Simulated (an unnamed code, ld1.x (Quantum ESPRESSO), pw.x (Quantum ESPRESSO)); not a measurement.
## What a changed setting does to a pw.x run (bcc Cs)

Potential: PAW, ld1.x (Quantum ESPRESSO) 7.5, PBEsol; core [Kr] 4d10, reference 5s2 5p6 5d0 6s0.5 6p0; waves: 5s (bound): rcut 2.35, rcutus 2.65 bohr; 6s (bound): rcut 2.35, rcutus 2.65 bohr; 5p (bound): rcut 2.70, rcutus 3.25 bohr; 6p (bound, empty): rcut 2.70, rcutus 3.25 bohr; 5d (bound, empty): rcut 3.46, rcutus 3.66 bohr; 5d channel at 0.9 Ry: rcut 3.46, rcutus 3.66 bohr; local part: all-electron potential smoothed inside 3.25 bohr (lloc = -2); core correction: Bessel-smoothed model core inside 2.20 bohr; augmentation: BESSEL, radius 2.30 bohr.

The reference run (k-mesh 8³, cutoffs 40/320 Ry, Fermi–Dirac 0.01 Ry, mixing_beta 0.4, conv_thr 1e-9, no spin) gives 0.01 GPa at 108.605 Å³/atom, where all-electron LAPW gives -0.00 GPa. This run, with its own iteration cap, changes degauss to 0, a wrong or extreme entry chosen on purpose.

```
&control
  calculation='scf', prefix='x', pseudo_dir='./', outdir='./tmp', tstress=.true., disk_io='none'
/
&system
  ibrav=0, nat=1, ntyp=1, ecutwfc=40, ecutrho=320, nbnd=12,
  occupations='smearing', smearing='fd', degauss=0
/
&electrons
  conv_thr=1e-09, mixing_beta=0.4, electron_maxstep=70
/
ATOMIC_SPECIES
Cs 1.0 Cs.UPF
CELL_PARAMETERS angstrom
  -3.00559142 3.00559142 3.00559142
  3.00559142 -3.00559142 3.00559142
  3.00559142 3.00559142 -3.00559142
ATOMIC_POSITIONS crystal
Cs 0.0000 0.0000 0.0000
K_POINTS automatic
8 8 8 0 0 0
```

```bash
pw.x < Cs.scf.in > Cs.scf.out
```

How does the run end?

It stops with "set_occupations: smearing requires a value for gaussian broadening (degauss)".

```
Error in routine  set_occupations (1):
      smearing requires a value for gaussian broadening (degauss)
```

Time and hardware: one of the runs behind this took 6.8 s (wall time) on one thread of Arm Neoverse V1. The host was shared with other jobs, which can slow a run.
